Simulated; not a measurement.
Na2Se built on the antifluorite prototype, relaxed with r2SCAN. The symmetry is Fm-3m (No. 225, cubic); conventional cell a = 6.782 Å, 26.00 Å³ an atom. Se is surrounded by 8 Na at 2.94 Å; Na is surrounded by 4 Se at 2.94 Å.

The axes x, y and z are those of this cell:
```xyz
3
Lattice="0.0000 3.3910 3.3910 3.3910 0.0000 3.3910 3.3910 3.3910 0.0000" Properties=species:S:1:pos:R:3 pbc="T T T"
Se    0.0000    0.0000    0.0000
Na    1.6955    1.6955    1.6955
Na    5.0865    5.0865    5.0865
```

Unstrained: PBE gives a direct gap of 2.094 eV at Γ. r2SCAN gives a direct gap of 2.666 eV at Γ. The HSE06 gap is direct at Γ: 3.004 eV. Meshes: PBE 6×6×6, r2SCAN 6×6×6, HSE06 4×4×4. Strains are changes of length per length. After each strain the atoms were relaxed again with r2SCAN within the symmetry that the strain leaves, so tilts or polar shifts that break it weren't tested; points keep the names that they have in the unstrained zone. No spin polarisation and no zero-point or thermal motion.

Task: Apply uniaxial -1.14 % along z, other directions held. How far does the gap move, against the unstrained cell?

Result: PBE: the gap goes from 2.094 to 2.111 eV (+0.017 eV); with r2SCAN the top three valence levels at Γ, degenerate before, become 1+2 from the top over 22 meV. r2SCAN: the gap goes from 2.666 to 2.685 eV (+0.019 eV). HSE06: the gap goes from 3.004 to 3.025 eV (+0.021 eV). The r2SCAN energy rises by 0.5 meV an atom.

Task: One strain changed the r2SCAN stress by xx +1.12, yy +1.12, zz +0.56 GPa (compression positive) and the gap by +0.082 eV (PBE), +0.089 eV (r2SCAN), +0.094 eV (HSE06). Which kind of strain was it, and roughly how large?

Result: Biaxial -1.65 % in x and y, z held. The pattern of the stress gives the kind; the size needs the stiffness, so it is an estimate.

Task: Estimate what epitaxial +3.06 % in the plane normal to [111], free normal strain -1.82 % does to the gap.

Result: PBE: the gap goes from 2.094 to 1.888 eV (-0.206 eV); with r2SCAN the top three valence levels at Γ, degenerate before, become 1+2 from the top over 121 meV. r2SCAN: the gap goes from 2.666 to 2.446 eV (-0.220 eV). The r2SCAN energy rises by 7.6 meV an atom.

Spin-orbit coupling is left out.

The meshes of the hybrids are coarse, so their gaps aren't converged to the digits shown.

The splittings at Γ are without spin-orbit coupling, which regroups them where it is of like size or larger.

Wall-clock times with 3 atoms in the input: PBE single point (4 runs), 3.4 to 4.8 s each; r2SCAN single point (4 runs), 6.6 to 9.8 s each; HSE06 single point (3 runs), 75 to 94 s each. They ran on 2 to 4 threads (processor not recorded). The times give a sense of scale, and aren't a controlled comparison. The program was a development build.
